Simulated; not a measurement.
Computed with an electronic-structure code, DFT PBE, scalar-relativistic, plane waves, PAW. All cells share a 420 eV cutoff and Γ-centred k meshes spaced at most about 0.3 Å⁻¹ (about 0.25 or finer for metals, 2π included). No spin polarisation.

The zero of energy is the elements' standard structures at the same level; no fitted shifts are applied.

All energies are static (0 K, no zero-point motion). Only the structures computed here compete, so a lower one can exist. The reference form of S is held partly by dispersion forces, which this level lacks.

A search for Mg3CdS2 gave 10 distinct relaxed structures. Coordination counts S atoms around Cd and Mg (those within 1.25 times the shortest such distance or 1.15 times the sum of covalent radii, 1.27 where that leaves under three; a plus sign parts nearer from farther groups; the shortest distance is added where it exceeds 1.18 times the sum of covalent radii; a slash parts the counts of unlike sites). Cells relaxed within their symmetry can be saddle points.

Q: What is the best candidate for Mg3CdS2?

A: The one with space group P-3m1 (No. 164), reached from: a cell proposed by chemical analogy. It has a = 3.626 Å, c = 10.766 Å, 20.4 Å³/atom, no gap on the mesh. Mg on a site of symmetry -3m has 6 S at 2.59 Å and 12 Mg at 3.63–3.71 Å; Mg on a site of symmetry 3m is surrounded by 3 S at 2.59 Å, 3 Cd at 3.13 Å and 9 Mg at 3.63–3.71 Å; Cd has 6 Mg at 3.13 Å and 6 Cd at 3.63 Å; S has 6 Mg at 2.59 Å. Its energy over the elements is −0.88 eV/atom. Whether it is stable depends on the other phases of the system, which aren't compared here. An observed structure of this formula, if there is one, may be missing.

```cif
data_structure
_symmetry_space_group_name_H-M 'P-3m1'
_symmetry_Int_Tables_number 164
_cell_length_a 3.6259
_cell_length_b 3.6259
_cell_length_c 10.7660
_cell_angle_alpha 90.000
_cell_angle_beta 90.000
_cell_angle_gamma 120.000
_cell_volume 122.58
loop_
_atom_site_label
_atom_site_type_symbol
_atom_site_symmetry_multiplicity
_atom_site_Wyckoff_symbol
_atom_site_fract_x
_atom_site_fract_y
_atom_site_fract_z
_atom_site_occupancy
Mg1 Mg 1 b 0.00000 0.00000 0.50000 1
Mg2 Mg 2 d 0.33333 0.66667 0.21570 1
Cd1 Cd 1 a 0.00000 0.00000 0.00000 1
S1 S 2 d 0.33333 0.66667 0.64203 1
```

Q: How much higher is the P6_3/mmc structure with 20.4 Å³/atom and coordination Mg 3/6, Cd 6 from 4.4 Å (reached from: a cell proposed by chemical analogy)?

A: 10 meV/atom. It has no gap on its mesh.

Q: How much higher is the R-3m structure with 28.8 Å³/atom and coordination Mg 2, Cd 6+2 from 3.7 Å (reached from: Li2ZnCu3 type (R-3m))?

A: 0.54 eV/atom. It has no gap on its mesh.
